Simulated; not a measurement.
Put Na4ICl3 in Cmmm (No. 65): Na on 4i and 4h; I on 2b; Cl on 4f and 2a. The cell of Na4ICl3 is invented: species swapped into a database cell of CaPb3Se4, with I on the Ca sites, Cl on the Pb sites and Na on the Se sites.

These are results of DFT PBE, scalar-relativistic, plane waves, PAW, not measurements. Cutoff 420 eV, Γ-centred mesh, Gaussian smearing, no spin polarisation.

The zero of energy is the elements' standard structures at the same level (Cl₂ as a molecule); no fitted shifts are applied.

Task: Predict the relaxed structure.

Result:

Space group Cmmm (No. 65). a = 8.392 Å, b = 11.844 Å, c = 4.199 Å, α = 90.00°, β = 90.00°, γ = 90.00°
| atom | site | symmetry | x | y | z |
| --- | --- | --- | --- | --- | --- |
| Na | 4i | m2m | 0.5000 | 0.2600 | 0.0000 |
| Na | 4h | 2mm | 0.7707 | 0.0000 | 0.5000 |
| I | 2b | mmm | 0.5000 | 0.0000 | 0.0000 |
| Cl | 4f | ..2/m | 0.2500 | 0.7500 | 0.5000 |
| Cl | 2a | mmm | 0.0000 | 0.0000 | 0.0000 |

Na on a site of symmetry m2m has 5 Cl at 2.84–2.97 Å and 1 I at 3.08 Å; around Na on a site of symmetry 2mm lie 4 Cl at 2.85–2.97 Å and 2 I at 3.09 Å; around I lie 6 Na at 3.08–3.09 Å; Cl on a site of symmetry 2/m is surrounded by 6 Na at 2.97 Å; 1 more site not described. Another local minimum with the same sites may exist.

Task: And its energy and gap?

Result: The energy over the elements is −1.672 eV/atom. The gap on the 4×4×6 mesh of the 8-atom cell is 3.50 eV. It lies below the elements, which doesn't yet make it stable against other compounds or structures.

The last run used Gaussian smearing of 0.02 eV. Spin–orbit coupling, which can matter for I, is left out. Kohn–Sham gaps at this level usually fall short of measured ones. The missing spin–orbit coupling can work the other way here. The reference form of I is held partly by dispersion forces, which this level lacks. A later test with randomly moved atoms came back to the same energy, though modes that don't fit the test's cell weren't probed.

Time and hardware: of two of the runs behind this (PBE cell relaxation; inputs of 8 atoms), the shorter took 41 s of wall time and the longer 2.4 min, on one thread of AMD EPYC (Zen 3). Launch command: `dft run input.yaml --threads 1 --pin off --max-ram 2560MiB --backend cpu --events-out ev --progress --plain --runs-dir out`. The hosts were shared, so the times are rough. The program was a development build.
